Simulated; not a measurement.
The calculation used DFT PBE, scalar-relativistic, plane waves, PAW. All cells share a 420 eV cutoff and Γ-centred k meshes spaced at most about 0.3 Å⁻¹ (about 0.25 or finer for metals, 2π included). No spin polarisation.

Temperature and zero-point effects are left out.

Compare these two cells of CsLi3P2, each relaxed at this level.

A.

```cif
data_structure
_symmetry_space_group_name_H-M 'R-3m:H'
_symmetry_Int_Tables_number 166
_cell_length_a 8.0899
_cell_length_b 8.0899
_cell_length_c 9.1128
_cell_angle_alpha 90.000
_cell_angle_beta 90.000
_cell_angle_gamma 120.000
_cell_volume 516.49
loop_
_atom_site_label
_atom_site_type_symbol
_atom_site_symmetry_multiplicity
_atom_site_Wyckoff_symbol
_atom_site_fract_x
_atom_site_fract_y
_atom_site_fract_z
_atom_site_occupancy
Cs1 Cs 3 b 0.00000 0.00000 0.50000 1
Li1 Li 9 d 0.83333 0.66667 0.16667 1
P1 P 6 c 0.00000 0.00000 0.12609 1
```

B.

```cif
data_structure
_symmetry_space_group_name_H-M 'P6/mmm'
_symmetry_Int_Tables_number 191
_cell_length_a 6.9372
_cell_length_b 6.9372
_cell_length_c 3.1811
_cell_angle_alpha 90.000
_cell_angle_beta 90.000
_cell_angle_gamma 120.000
_cell_volume 132.58
loop_
_atom_site_label
_atom_site_type_symbol
_atom_site_symmetry_multiplicity
_atom_site_Wyckoff_symbol
_atom_site_fract_x
_atom_site_fract_y
_atom_site_fract_z
_atom_site_occupancy
Cs1 Cs 1 a 0.00000 0.00000 0.00000 1
Li1 Li 3 g 0.50000 0.00000 0.50000 1
P1 P 2 c 0.33333 0.66667 0.00000 1
```

Question: Which form is favoured at zero pressure, and by what margin per atom?

Answer: A is lower, by 53 meV/atom. A has space group R-3m (No. 166), 28.7 Å³/atom and a gap of 0.83 eV on its mesh; B has space group P6/mmm (No. 191), 22.1 Å³/atom and no gap. Counting P atoms around Cs and Li (those within 1.25 times the shortest such distance or 1.15 times the sum of covalent radii, 1.27 where that leaves under three), A has Cs 2, Li 2 and B has Cs 6, Li 4. A holds P–P pairs (shortest 2.30 Å); in B the shortest P–P distance is 3.18 Å. The lower one is the more open, so pressure narrows the difference. In A, Cs is surrounded by 2 P at 3.41 Å and 12 Li at 3.83–4.04 Å; Li has 2 P at 2.36 Å, 2 P at 3.55 Å, 8 Li at 3.83–4.04 Å and 4 Cs at 3.83–4.04 Å; around P lie 1 P at 2.30 Å, 3 Li at 2.36 Å and 1 Cs at 3.41 Å. In B, Cs is surrounded by 2 Cs at 3.18 Å, 12 Li at 3.82 Å and 6 P at 4.01 Å; Li has 4 P at 2.56 Å, 2 Li at 3.18 Å, 4 Li at 3.47 Å and 4 Cs at 3.82 Å; around P lie 6 Li at 2.56 Å and 2 P at 3.18 Å. Both come from invented guesses.

Kohn–Sham gaps at this level usually fall short of measured ones. Cells relaxed within their symmetry can be saddle points.
